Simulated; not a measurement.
This run works on a generated trial structure, not on a known crystal.

Input and command of a plane-wave DFT calculation:

```yaml
crystal:
  lattice:
    - [3.9031321674, 0.0, 0.0]
    - [-1.9515660837, 3.3802116113, 0.0]
    - [0.0, 0.0, 10.4994555765]
  atoms:
    - { symbol: Dy, position: [0.6666666667, 0.3333333333, 0.8143737049] }
    - { symbol: Dy, position: [0.3333333333, 0.6666666667, 0.1856262951] }
    - { symbol: Dy, position: [0.0, 0.0, 0.5] }
    - { symbol: Ga, position: [0.0, 0.0, 0.0] }
    - { symbol: S, position: [0.6666666667, 0.3333333333, 0.3443001457] }
    - { symbol: S, position: [0.3333333333, 0.6666666667, 0.6556998543] }
basis:
  ecutwfc: 630
kpoints:
  mp_grid: { grid: [12, 12, 4] }
hamiltonian:
  xc: pbe
  pseudopotentials:
    kind: paw
    paw: { Dy: "pseudopotentials/pbe/nc/lanthanide_3plus/Dy.nc.paw" }
scf:
  occupations: { method: gaussian, width: 0.1 }
output:
  forces: true
  stress: true
  eigenvalues: true
relax:
  adjacent_minimum: "off"
  f_tol: 0.01
  max_steps: 30
  cell: { stress_tol: 0.1, fix: [volume] }
```

```bash
dft run input.yaml --threads 1 --pin off --max-ram 2816MiB --backend cpu --events-out ev --progress --plain --runs-dir out
```

Processor: Arm Neoverse V2, 1 thread, on a host shared with other jobs.

Q: Estimate time, memory and problem size.

A: About 2.4 min, peak memory 0.71 GiB. It solves 35 bands at 69 k points (after reduction by symmetry) with about 4897 plane waves, in 29 SCF iterations over 4 ionic steps.

With its 4f electrons in the core of a norm-conserving potential, the lanthanide is trivalent by construction, without f bands, f moments or other valences.
